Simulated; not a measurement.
# A Se vacancy in rocksalt PbSe, 63 atoms, charge 0

All numbers come from an electronic-structure code (PAW, plane waves, no spin–orbit coupling) at the single k point (¼, ¼, ¼) without its symmetry partners. The atoms were relaxed with PBEsol in a fixed cell; other functionals are single points on those atoms unless said otherwise. The valence top and gap of the host come from the perfect supercell at Γ, which can miss a band edge that doesn't fold there, PBEsol gap 0.11 eV, r²SCAN gap 0.52 eV.

Cell: a = 12.200 Å, b = 12.200 Å, c = 12.200 Å, α = 90.00°, β = 90.00°, γ = 90.00°.

Nearest atoms after relaxation, from the placed atom (for vacancies from the middle of the vacant sites): Pb at 2.96 Å, Pb at 2.97 Å, Pb at 2.97 Å, Pb at 2.97 Å, Pb at 2.97 Å, Pb at 2.97 Å.

Chemical potentials μ are those of reference phases of the elements at zero temperature by the same functional (the usual solids, diamond for C, grey Sn, and the molecules H2, N2, O2, F2, Cl2, Br2 and S8).

```csv
functional,E(defect) − E(host) − Σ nμ + q·E_VBM (eV),monopole (eV),alignment (eV),formation energy at E_F = VBM (eV),moment (μB),"wall time, shared host"
PBEsol,2.00,0.00,0.00,2.00,0.0,14 s on NVIDIA GB300 (relaxation)
```

(1) Estimate the formation energy and moment that r²SCAN gives on these atoms.

r²SCAN one-electron levels near the gap (the ten most localised at most), from the host's valence top:

| level (eV) | spin | filling | atoms sharing it | element of the atom with most weight |
| --- | --- | --- | --- | --- |
| -0.13 | up | 1.00 | 11.5 | Pb |
| -0.13 | down | 1.00 | 11.5 | Pb |

All elements are taken at their own reference at once; growth conditions shift these energies, within the limits that competing phases set.

One k point and a cell of this size can leave errors of several tenths of an eV in such numbers.

## Answers

(1) 2.26 eV at E_F = VBM, moment 0.0 μB.
